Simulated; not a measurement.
Level of theory: DFT PBE, scalar-relativistic, plane waves, PAW. All cells share a 420 eV cutoff and Γ-centred k meshes spaced at most about 0.3 Å⁻¹ (about 0.25 or finer for metals, 2π included). No spin polarisation.

These are static total energies at zero pressure.

**Question.** Which of these relaxed structures of Sn2TeO3 is the lowest in energy?
A.

```
CELL_PARAMETERS angstrom
3.25133 0.00000 0.00000
0.00000 3.54717 4.56656
0.00000 -3.54717 4.56656
ATOMIC_POSITIONS crystal
Sn 0.00000 0.04528 0.04528
Sn 0.50000 0.43650 0.43650
Te 0.00000 0.70683 0.70683
O 0.50000 0.19083 0.81933
O 0.50000 0.81933 0.19083
O 0.00000 0.28124 0.28124
```

B.

```
CELL_PARAMETERS angstrom
5.88825 0.00000 0.00000
-2.94412 5.09937 0.00000
0.00000 0.00000 3.10469
ATOMIC_POSITIONS crystal
Sn 0.33333 0.66667 0.00000
Sn 0.66667 0.33333 0.00000
Te 0.00000 0.00000 0.00000
O 0.50000 0.00000 0.50000
O 0.50000 0.50000 0.50000
O 0.00000 0.50000 0.50000
```

C.

```
CELL_PARAMETERS angstrom
6.39813 0.00000 0.00000
0.00000 6.39813 0.00000
0.00000 0.00000 4.06745
ATOMIC_POSITIONS crystal
Sn 0.50000 0.00000 0.50000
Sn 0.00000 0.50000 0.50000
Te 0.50000 0.50000 0.50000
O 0.50000 0.00000 0.00000
O 0.00000 0.50000 0.00000
O 0.50000 0.50000 0.00000
```

**Answer.** A. The next of these, B, lies 218 meV/atom higher. Forms: A Amm2; B P6/mmm; C P4/mmm. Counting O or Te atoms around Sn (for each partner element, those within 1.25 times its shortest distance or 1.15 times the sum of covalent radii, where it is the nearest in units of that sum or under 1.3; a plus sign parts groups by distance over the sum of covalent radii; a slash parts the counts of unlike sites): A has Sn 6/6+2; B has Sn 9; C has Sn 2+2. All come from invented guesses. The lowest form computed isn't among them: it has space group P3m1 (No. 156), 21.1 Å³/atom and lies 101 meV/atom below the best shown.

These runs have no spin–orbit coupling, which can matter for Te. Cells relaxed within their symmetry can be saddle points. Some structure types and database cells were kept out of the candidates from the start, so a known form may be missing.
